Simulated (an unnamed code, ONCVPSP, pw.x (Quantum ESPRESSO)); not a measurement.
# Ru: does the ONCV potential hold in the solid?

* Element: ruthenium
* Generator: ONCVPSP 4.0.1.1 (patched build)
* Type: optimised norm-conserving Vanderbilt (ONCV)
* Functional: PBEsol
* Relativity: scalar-relativistic
* Frozen core: [Ar] 3d10
* Valence charge: 16
* Reference configuration: 4s2 4p6 4d7 5s1
* Partial waves: 4s+5s: rc 1.40 bohr, ncon 4, nbas 7, qcut 6.9 1/bohr, 2 projectors; 4p: rc 1.75 bohr, ncon 4, nbas 7, qcut 7.8 1/bohr, 2 projectors, debl 2 Ha; 4d: rc 2.15 bohr, ncon 4, nbas 8, qcut 8.3 1/bohr, 2 projectors, debl 0.7 Ha
* Local potential: polynomial inside 1.10 bohr (lpopt 2, dvloc0 0 Ha)
* Core correction: Teter function, fcfact 4.5, rcfact 1.3

Crystal test: fcc Ru in pw.x 7.5, no spin, 15³ k-points, Fermi–Dirac smearing 0.01 Ry, cutoffs 135/540 Ry. The reference is all-electron LAPW (unnamed code) with the same functional, mesh and smearing; V0 and B0 come from Birch–Murnaghan fits to the pressures at five volumes. Errors are pseudo minus all-electron; Δ is the rms difference of the E(V) curves that follow from these fits, minima aligned, over ±6 % about the mean V0. Mesh and smearing are coarse, so the numbers serve the comparison and aren't converged zero-temperature values; the lattice is a test structure that the element need not adopt.

All-electron: a0 = 3.770 Å (V0 = 13.40 Å³/atom), B0 = 338.1 GPa.

Q: How far does the potential miss the all-electron equation of state?

A: mean pressure error (GPa): +0.63; a0 (Å): 3.772; a0 error (%): +0.06; B0 error (%): +0.1; Δ (meV/atom): 1.8.

```json
{"V (Å³/atom)": "12.682", "P all-electron (GPa)": "21.13", "P pseudo (GPa)": "21.95"}
{"V (Å³/atom)": "13.016", "P all-electron (GPa)": "10.45", "P pseudo (GPa)": "11.16"}
{"V (Å³/atom)": "13.350", "P all-electron (GPa)": "1.19", "P pseudo (GPa)": "1.81"}
{"V (Å³/atom)": "13.684", "P all-electron (GPa)": "-6.81", "P pseudo (GPa)": "-6.28"}
{"V (Å³/atom)": "14.018", "P all-electron (GPa)": "-13.74", "P pseudo (GPa)": "-13.27"}
```

Q: At the middle volume, how do free energy and pressure move when the wave cutoff is lowered (ecutrho kept at four times it)?

A:

| cutoff (Ry) | shift of F (meV/atom) | shift of P (GPa) |
| --- | --- | --- |
| 61 | +24.5 | -0.15 |
| 81 | +12.3 | +0.01 |
| 108 | +7.4 | -0.24 |

The run at the middle volume (120 k-points, 8 iterations) took about 60 s on one core of a shared host (Neoverse-V1, 32 threads, 126 GiB, load 14).
